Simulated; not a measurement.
Structure: In3GaN4 as one 8-atom ordering (P-4m2) on the zincblende lattice, at its r2SCAN minimum. The symmetry is P-4m2 (No. 115, tetragonal); conventional cell a = 3.435 Å, c = 9.802 Å, 14.45 Å³ an atom. Ga is surrounded by 4 N at 1.99 Å; N is surrounded by 2 Ga at 1.99 Å and 2 In at 2.15 Å; In is surrounded by 4 N at 2.15 Å; N is surrounded by 4 In at 2.15 Å.

```cif
data_structure
_symmetry_space_group_name_H-M 'P-4m2'
_symmetry_Int_Tables_number 115
_cell_length_a 3.4345
_cell_length_b 3.4345
_cell_length_c 9.8022
_cell_angle_alpha 90.000
_cell_angle_beta 90.000
_cell_angle_gamma 90.000
_cell_volume 115.63
loop_
_atom_site_label
_atom_site_type_symbol
_atom_site_symmetry_multiplicity
_atom_site_Wyckoff_symbol
_atom_site_fract_x
_atom_site_fract_y
_atom_site_fract_z
_atom_site_occupancy
Ga1 Ga 1 a 0.00000 0.00000 0.00000 1
N1 N 2 g 0.00000 0.50000 0.10331 1
In1 In 2 f 0.50000 0.50000 0.23594 1
N2 N 2 g 0.50000 0.00000 0.36795 1
In2 In 1 d 0.00000 0.00000 0.50000 1
```

3 runs of a plane-wave code on this cell differ in the functional (and in the settings that go with it). Levels are in eV from each run's valence top; v1 is the last filled band, c1 the first empty one.

Run A, mean stress +4.4 GPa (compression positive):
```tsv
point	v2	v1	c1	c2
Γ	-0.10	0.00	0.00	2.82
X	-0.72	-0.70	3.07	3.36
M	-2.40	-2.21	2.94	2.94
Z	-0.29	-0.29	1.46	1.70
R	-0.72	-0.70	3.74	3.84
A	-2.69	-2.41	3.83	3.83
```

Run B, mean stress -1.1 GPa (compression positive):
```tsv
point	v2	v1	c1	c2
Γ	0.00	0.00	0.88	3.84
X	-0.79	-0.77	4.26	4.58
M	-2.60	-2.41	3.91	3.91
Z	-0.32	-0.32	2.35	2.68
R	-0.79	-0.78	4.97	5.07
A	-2.95	-2.63	4.84	4.84
```

Run C, mean stress 0.0 GPa (compression positive):
```tsv
point	v2	v1	c1	c2
Γ	0.00	0.00	0.19	3.17
X	-0.74	-0.72	3.50	3.80
M	-2.46	-2.27	3.31	3.31
Z	-0.29	-0.29	1.71	1.99
R	-0.74	-0.73	4.17	4.27
A	-2.77	-2.47	4.19	4.19
```

Task: Match the runs to PBE, r2SCAN, HSE06.

Result: A is PBE, B is HSE06, C is r2SCAN. In order of the gap: PBE 0, r2SCAN 0.19, HSE06 0.88 eV. The stress vanishes for r2SCAN, which relaxed the cell.

Spin-unpolarised throughout. Whether this structure exists isn't addressed.

Spin-orbit coupling is left out, which matters wherever the heavy atoms make up the band edges.

The stress of a hybrid is loosely converged in these runs.

The meshes of the hybrids are coarse, so their gaps aren't converged to the digits shown.

Wall-clock times with 8 atoms in the input: PBE band structure, 3.8 s; r2SCAN single point, 5.5 s; r2SCAN relaxation, 9.8 s; PBE relaxation, 17 s; HSE06 single point, 31 s. They ran on 4 threads of AMD EPYC 9R45 (Zen 5). Launch command: `dft run input.yaml --threads 4 --pin off --max-ram 6451MiB --backend cpu --events-out ev --progress --plain --runs-dir out`. Each time covers all that its run computed. The hosts were shared, so the times are rough. The program was a development build.
